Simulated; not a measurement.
Theory: DFT PBE, scalar-relativistic, plane waves, PAW. Settings: cutoff 420 eV, Γ-centred meshes spaced at most about 0.3 Å⁻¹, and about 0.25 Å⁻¹ or finer for metals (2π included), Gaussian smearing. Collinear spin in cells that started with moments and kept them past the coarse steps, no spin elsewhere.

All energies are static (0 K, no zero-point motion).

Two relaxed structures of ReSbP:

A. (no spin)

```xyz
3
Lattice="1.9930 1.1507 4.4601 -1.9930 1.1507 4.4601 0.0000 -2.3013 4.4601" Properties=species:S:1:pos:R:3 pbc="T T T"
Re    0.0000    0.0000    1.1786
Sb    0.0000    0.0000   11.7948
P     0.0000    0.0000    5.2772
```

B. (site moments Re 1.9 μB)

```xyz
6
Lattice="4.2410 0.0000 0.0000 -2.1205 3.6728 0.0000 0.0000 0.0000 10.4766" Properties=species:S:1:pos:R:3 pbc="T T T"
Re    0.0000    0.0000    0.0000
Re    0.0000    0.0000    5.2383
Sb    0.0000    0.0000    7.7477
Sb    0.0000    0.0000    2.7289
P     0.0000    2.4485    0.0000
P     2.1205    1.2243    0.0000
```

Question: Which would you expect to be lower, and how large is the difference?

Answer: A is lower, by 1.06 eV/atom. A has space group R3m (No. 160), 20.5 Å³/atom and no gap on its mesh; B has space group P6/mmm (No. 191), 27.2 Å³/atom and no gap. Counting P or Sb atoms around Re (for each partner element, those within 1.25 times its shortest distance or 1.15 times the sum of covalent radii, where it is the nearest in units of that sum or under 1.3; a slash parts the counts of unlike sites), A has Re 7 and B has Re 2/8. B holds P–P nets (shortest 2.45 Å); in A the shortest P–P distance is 3.99 Å. Their magnetic states differ too. The denser one is the lower, and pressure would at first widen the difference. Even the lower one lies +0.11 eV/atom against the reference forms of the elements (uncorrected), so neither is stable at this level. Both come from invented guesses.

Spin–orbit coupling, which can matter for Re and Sb, is left out. The magnetic state reached may not be the lowest. Cells relaxed within their symmetry can be saddle points. Some types were kept out of the candidates beforehand, so the set may lack a known form.

Of two of the runs behind this (PBE cell relaxation; inputs of 3 to 6 atoms), the shorter took 4.5 min of wall time and the longer 12 min, on one thread of Arm Neoverse N1. Launch command: `dft run input.yaml --threads 1 --pin off --max-ram 2560MiB --backend cpu --events-out ev --progress --plain --runs-dir out`. The hosts were shared with other jobs. The program was a development build.
